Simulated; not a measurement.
Theory: DFT PBE, scalar-relativistic, plane waves, PAW. All cells share a 420 eV cutoff and Γ-centred k meshes spaced at most about 0.3 Å⁻¹ (about 0.25 or finer for metals, 2π included). No spin polarisation in the final relaxations.

These are static total energies at zero pressure. All come from trial cells, and lower structures may exist.

Question: Which of these relaxed structures of Lu₂Se₃ is the lowest in energy?
A.

Space group R-3m:H (No. 166). a = 4.050 Å, b = 4.050 Å, c = 32.824 Å, α = 90.00°, β = 90.00°, γ = 120.00°
| atom | site | symmetry | x | y | z |
| --- | --- | --- | --- | --- | --- |
| Lu | 6c | 3m | 0.0000 | 0.0000 | 0.7233 |
| Se | 6c | 3m | 0.6667 | 0.3333 | 0.7649 |
| Se | 3a | -3m | 0.0000 | 0.0000 | 0.0000 |

B.

Space group P6/mmm (No. 191). a = 7.367 Å, b = 7.367 Å, c = 3.662 Å, α = 90.00°, β = 90.00°, γ = 120.00°
```
atom  site  symmetry       x       y       z
  Lu    2c      -6m2  0.3333  0.6667  0.0000
  Se    3g       mmm  0.5000  0.0000  0.5000
```

C.

Space group P-6m2 (No. 187). a = 4.369 Å, b = 4.369 Å, c = 12.055 Å, α = 90.00°, β = 90.00°, γ = 120.00°
```
atom  site  symmetry       x       y       z
  Lu    2g       3m. 0.0000  0.0000  0.2112
  Se    2i       3m. 0.6667  0.3333  0.7024
  Se    1a      -6m2  0.0000  0.0000  0.0000
```

D.

Space group P-62m (No. 189). a = 6.962 Å, b = 6.962 Å, c = 3.627 Å, α = 90.00°, β = 90.00°, γ = 120.00°
| atom | site | symmetry | x | y | z |
| --- | --- | --- | --- | --- | --- |
| Lu | 2d | -6.. | 0.3333 | 0.6667 | 0.5000 |
| Se | 3f | m2m | 0.3848 | 0.3848 | 0.0000 |

Answer: A. It has space group R-3m (No. 166); the next, D, with space group P-62m (No. 189), lies 99 meV/atom higher. Counting Se atoms around Lu (those within 1.25 times the shortest such distance or 1.15 times the sum of covalent radii; a plus sign parts nearer from farther groups), the lowest has Lu 3+3 and the next has Lu 6.

Weakly bound directions are ill-defined at this level, which has no dispersion term (R-3m, P-6m2), and this can change margins and order among such cells. Cells relaxed within their symmetry can be saddle points. Some types were kept out of the candidates beforehand, so the set may lack a known form.

Time and hardware: 4 of the runs behind this (PBE cell relaxation; inputs of 5 atoms) needed 1.7 to 10 min of wall time each, on one thread of Intel Xeon Platinum 8375C (Ice Lake). Launch command: `dft run input.yaml --threads 1 --pin off --max-ram 2560MiB --backend cpu --events-out ev --progress --plain --runs-dir out`. The hosts were shared, and the program was a development build.
